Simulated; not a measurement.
**WP2 in the CdI2-type structure**

Level of theory: DFT, PBE, scalar-relativistic, no spin polarisation; plane waves to 420 eV with PAW datasets, 12×12×8 k-mesh, Gaussian smearing of 0.05 eV. The datasets are the program's generated set soft_2.

```
W P
1.0
     3.13651    0.00000    0.00000
    -1.56825    2.71630    0.00000
     0.00000    0.00000    5.23366
W P
1 2
Direct
  0.00000 0.00000 0.00000
  0.33333 0.66667 0.32076
  0.66667 0.33333 0.67924
```

This is a trial structure; measured cells of the compound in the Crystallography Open Database are in space groups C2/m, Cmc21.

The geometry was relaxed with PBE and stays fixed; the gap of the first row includes a band path, the others are on their meshes. A negative pressure means that the level wants a smaller cell.

```tsv
level	k-mesh	gap (eV)	P (GPa)	rough cost (core-min)
PBE	12×12×8	metal	0.0	–
PBE with spin–orbit coupling	12×12×8	metal	0.0	0.8
r²SCAN	12×12×8, 500 eV	metal	-2.0	0.25
```

(1) And under PBEsol (12×12×8): gap, pressure?

(2) What do the gap and the pressure become under LDA (12×12×8)?

Answers:

(1) Gap zero (metallic), pressure -5.7 GPa; cost about 6 core-seconds.

(2) Gap zero (metallic), pressure -8.5 GPa; cost roughly 6 core-seconds.

**Why the levels differ.**

To first order a pressure P at this geometry moves the equilibrium volume by ΔV/V ≈ P/B0, with B0 = 115 GPa from PBE's equation of state: r²SCAN −2.02/115.1 = −1.8 %, about 14.6 Å³/atom; PBEsol −5.66/115.1 = −4.9 %, about 14.1 Å³/atom; LDA −8.50/115.1 = −7.4 %, about 13.8 Å³/atom (from 14.86). These are estimates, not relaxations, and those over 6 % overshoot where the cell shrinks, since it stiffens.

The pressures rise from LDA over PBEsol to PBE. The gradient terms favour an uneven density and so weaken the binding; PBEsol's are smaller than PBE's, and LDA has none.

Pressures are a third of the stress tensor's trace; costs are rough, on shared cores (Arm Neoverse V1).
